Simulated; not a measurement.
**Notes on LaMgNi**

```
Ni Mg La
1.0
     6.95443    0.01612   -0.03766
     0.00929    4.03482   -0.07427
    -0.04537   -0.15524    8.94824
Ni Mg La
4 4 4
Direct
  0.26414 0.26137 0.38749
  0.24111 0.72672 0.84765
  0.75773 0.22247 0.13713
  0.73805 0.77130 0.68266
  0.15780 0.30655 0.04931
  0.39090 0.71389 0.55790
  0.66221 0.20955 0.46113
  0.90112 0.74538 0.93393
  0.04066 0.32849 0.69643
  0.51922 0.76164 0.18084
  0.47770 0.21743 0.80380
  0.95487 0.69883 0.29057
```

Level: LDA, collinear spin; 420 eV; 3×5×2 (shifted by 0, 0.5, 0.5 steps) mesh; fermi-dirac occupations (width 0.1 eV); the program, fixed geometry.

The state carries no moments; the state need not be the lowest.

Problem. Is there a gap?

Solution. It is a metal, with about 8.2 states/eV a cell as the mean within 0.25 eV of the Fermi level, mostly La d (49 %) and Ni d (15 %).

Problem. Give the Bader charges.

Solution. Bader charges in e: La +0.72 to +0.82, Mg +0.98 to +1.18, Ni -1.99 to -1.76. In the mean Mg gives up most and Ni takes most.

Problem. Is it stable against the elements?

Solution. -0.04 eV an atom against the elements' usual phases (free molecules for gases, crystals otherwise, with no correction for O₂ or N₂), too near zero to call. Relaxing would lower it.

Problem. What do density and ELF say about some of the short contacts?

Solution. Ni–La at 2.49 Å: least valence density 0.50 e/Å³ and ELF 0.23 there. Ni–Mg at 2.50 Å: least valence density 0.22 e/Å³ and ELF 0.15 there. Mg–Mg at 2.73 Å: least valence density 0.16 e/Å³ and ELF 0.56 there. Both are smooth PAW fields, read partly inside the augmentation spheres.

Problem. Is the cell too large or too small?

Solution. The pressure is 2.3 GPa (compression positive), so with the atoms held at these fractions the cell would first expand; the forces are large, so a full relaxation may end otherwise. The principal stresses -0.4, 2.9, 4.3 GPa differ, so its shape would change too.

Origin: a cell with some sites substituted, so it need not be a known compound. Caveats: the k mesh is coarse if the cell is a metal; atoms or cell far from equilibrium; f levels without a U or exact exchange are poorly placed.

Run time: the run behind this (12 atoms in its input) took 1.7 min of wall time on 2 threads (processor not recorded). The program was a development build.
